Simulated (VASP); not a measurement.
Here is a VASP 6.6.1 calculation.

Contents of INCAR:

```
SYSTEM = MgO2
ALGO = Fast
EDIFF = 1E-6
ENCUT = 520
GGA = PE
ISIF = 2
ISMEAR = 0
LASPH = .True.
LCHARG = .False.
LREAL = .False.
LWAVE = .False.
NBANDS = 23
NELM = 100
PREC = Accurate
SIGMA = 0.01
```

File KPOINTS:

```
k-points
0
Gamma
  8 8 8
  0 0 0
```

POSCAR

```
MgO2
1.0
   -2.0736547833      2.0736547833      2.4924510271
    2.0736547833     -2.0736547833      2.4924510271
    2.0736547833      2.0736547833     -2.4924510271
Mg O
2 4
Direct
    0.2500000000      0.2500000000      0.0000000000
    0.7500000000      0.7500000000      0.0000000000
    0.6229108812      0.1229108812      0.7458217624
    0.3770891188      0.8770891188      0.2541782376
    0.1229108812      0.3770891188      0.5000000000
    0.8770891188      0.6229108812      0.5000000000
```

Potentials or basis: VASP PAW PBE potentials, release 64 (Mg, O).

The run is started by

```sh
$ cat potpaw_PBE.64/Mg/POTCAR potpaw_PBE.64/O/POTCAR > POTCAR
$ mpirun -np 1 vasp_std > vasp.out
```

(1) Estimate the band gap on the k mesh.

(2) Predict the largest force.

(3) Estimate the pressure.

Results:

(1) 3.36 eV, indirect (least direct gap 4.28 eV).

(2) 0.217 eV/Å.

(3) 49.8 GPa.

Caveat: the pressure on the cell as given is tens of GPa.

The PBE single point behind this (6 atoms in its input) needed 40 s of wall time on one MPI rank of Intel Xeon Platinum 8559C (Emerald Rapids). The host was shared with other jobs.
